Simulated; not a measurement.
Phonons of GdTe (rocksalt structure)

Computed with an electronic-structure code (plane waves, PAW, 420 eV cutoff): PBEsol, scalar-relativistic, collinear spin, Gaussian smearing of 0.15 eV; PAW files: the program's generated set soft_2.

```
CELL_PARAMETERS angstrom
0.00000 3.07428 3.07428
3.07428 0.00000 3.07428
3.07428 3.07428 0.00000
ATOMIC_POSITIONS crystal
Gd 0.50000 0.50000 0.50000
Te 0.00000 0.00000 0.00000
```

The cell was built from a prototype; rock salt is the usual structure of such lanthanide and actinide compounds.

Moments typed, the run going on from the state of an earlier one (μB, in the order of the atoms): 7.45, 0.0.

The spin moment ends at 6.80 μB for each cell as shown.

Force constants come from finite displacements in a 2×2×2 supercell (the unit cell's 10×10×10 k-mesh, folded to it); the long-range dipole term is not included. Points in reciprocal vectors of this cell: Γ = (0.000, 0.000, 0.000), X = (0.500, 0.000, 0.500), U = (0.625, 0.250, 0.625), K = (0.375, 0.375, 0.750), L = (0.500, 0.500, 0.500), W = (0.500, 0.250, 0.750).

Task: Is the structure dynamically stable along this path, and where does the spectrum end?

Result: Yes: no branch is imaginary beyond numerical noise. The highest frequency is 155 cm⁻¹, at Γ. Points that don't fit the supercell are interpolated.

Frequencies at the named points (cm⁻¹, imaginary ones negative):
```
point              ω (cm⁻¹)
    Γ     0 0 0 155 155 155
    X  39 43 43 151 151 151
    U  36 66 68 141 142 151
    K  36 66 68 141 142 151
    L  81 94 94 123 123 132
    W  38 38 99 121 151 151
```

Task: What does the harmonic approximation give for the vibrational free energy, entropy and heat capacity?

Result: Zero-point energy 18.9 meV/atom.
```csv
T (K),F_vib (meV/atom),S (J/K per mole of atoms),C_V (J/K per mole of atoms)
100,9.4,20.8,20.6
200,-20.9,36.3,23.7
300,-64.0,46.1,24.4
400,-115.6,53.1,24.6
500,-173.6,58.6,24.7
600,-236.8,63.2,24.8
700,-304.3,67.0,24.8
800,-375.5,70.3,24.9
900,-449.9,73.2,24.9
1000,-527.2,75.9,24.9
```

The highest mode, 155 cm⁻¹, is worth 220 K. At 300 K the heat capacity has reached 98 % of the classical limit 3R = 24.9 J/K per mole of atoms, since all modes lie under k_BT.

The crystal is a metal or nearly so; low and unstable modes depend on mesh and smearing.

Run time: 100 s on 4 threads of AMD EPYC 9R45 96-Core Processor (Zen 5), with other jobs on the host, peak memory 4 GiB.

Without a U the 4f levels of Gd lie too near the Fermi level, so their share of the states there, and what hangs on it, is overstated. These numbers lack spin–orbit coupling. Site moments are of spin, integrated over atomic spheres. No antiparallel order was tried.
